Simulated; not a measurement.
Theory: DFT PBE, scalar-relativistic, plane waves, PAW. All cells share a 420 eV cutoff and Γ-centred k meshes spaced at most about 0.3 Å⁻¹ (about 0.25 or finer for metals, 2π included). Collinear spin in cells that started with moments and kept them past the coarse steps, no spin elsewhere.

Each of these unrelaxed guesses is relaxed in cell and atoms within its symmetry. A guess keeps its type if space group and coordination stay and the shape of the cell changes little (axis ratios within about 15 %, angles within 6°); the volume may change.

1. CaTi3Se4 (collinear spin from parallel moments)

```
CELL_PARAMETERS angstrom
6.04832 0.00000 0.00000
0.00000 6.04832 0.00000
0.00000 0.00000 6.04832
ATOMIC_POSITIONS crystal
Ca 0.50000 0.50000 0.50000
Ti 0.00000 0.00000 0.50000
Ti 0.00000 0.50000 0.00000
Ti 0.50000 0.00000 0.00000
Se 0.25000 0.25000 0.25000
Se 0.25000 0.75000 0.75000
Se 0.75000 0.25000 0.75000
Se 0.75000 0.75000 0.25000
```

2. LiScF3 (collinear spin from parallel moments)

```
CELL_PARAMETERS angstrom
5.60340 0.00000 0.00000
-2.80170 4.85269 0.00000
0.00000 0.00000 4.70686
ATOMIC_POSITIONS crystal
Li 0.00000 0.00000 0.00000
Li 0.00000 0.00000 0.50000
Sc 0.33333 0.66667 0.75000
Sc 0.66667 0.33333 0.25000
F 0.83333 0.66667 0.75000
F 0.33333 0.16667 0.75000
F 0.83333 0.16667 0.75000
F 0.16667 0.33333 0.25000
F 0.66667 0.83333 0.25000
F 0.16667 0.83333 0.25000
```

3. BaBr

```
CELL_PARAMETERS angstrom
4.22811 0.00000 0.00000
0.00000 4.22811 0.00000
0.00000 0.00000 4.22811
ATOMIC_POSITIONS crystal
Ba 0.00000 0.00000 0.00000
Br 0.50000 0.50000 0.50000
```

4. B4Pt

```
CELL_PARAMETERS angstrom
-1.50897 2.36414 2.73374
1.50897 -2.36414 2.73374
1.50897 2.36414 -2.73374
ATOMIC_POSITIONS crystal
B 0.54375 0.34055 0.20320
B 0.13735 0.34055 0.79680
B 0.45625 0.65945 0.79680
B 0.86265 0.65945 0.20320
Pt 0.00000 0.00000 0.00000
```

Question: Which keep their type?

Answer: Guesses 1, 2 and 3 keep their type. Symmetry leaves only the cell edge free in guess 3, so these can't change.

| guess | kept | start group | end group | V start (Å³/atom) | V end | b/a and c/a, end over start | nearest neighbours start | nearest neighbours end |
| --- | --- | --- | --- | --- | --- | --- | --- | --- |
| 1 | yes | P-43m | P-43m | 27.7 | 27.5 | 1.00, 1.00 | Ca 4, Se 4, Ti 4 | Ca 4, Se 4, Ti 4 |
| 2 | yes | P6_3/mmc | P6_3/mmc | 12.8 | 10.1 | 1.00, 1.03 | F 2, Li 6, Sc 12 | F 2, Li 6, Sc 12 |
| 3 | yes | Pm-3m | Pm-3m | 37.8 | 33.4 | 1.00, 1.00 | Ba 8, Br 8 | Ba 8, Br 8 |
| 4 | no | Immm | Immm | 7.8 | 9.8 | 1.07, 1.10 | B 4, Pt 12 | B 1, Pt 12 |

Neighbours count within 15 % of an atom's shortest distance; end groups are read at 0.02 Å (0.05 Å in metals).

These runs have no spin–orbit coupling, which can matter for Pt. In BaBr Pm-3m an odd number of electrons in the primitive cell allows no gap without spin; a larger cell or a magnetic state could open one. A magnetic state wasn't ruled out in cells without spin, among them BaBr Pm-3m. The magnetic state reached may not be the lowest. Cells relaxed within their symmetry can be saddle points.

Time and hardware: 4 of the runs behind this (PBE cell relaxation; inputs of 2 to 10 atoms) needed 21 s to 13 min of wall time each, on one thread of Arm Neoverse N1 or Intel Xeon Platinum 8259CL (Skylake/Cascade Lake). Launch command: `dft run input.yaml --threads 1 --pin off --max-ram 2560MiB --backend cpu --events-out ev --progress --plain --runs-dir out`. The hosts were shared with other jobs. The program was a development build.
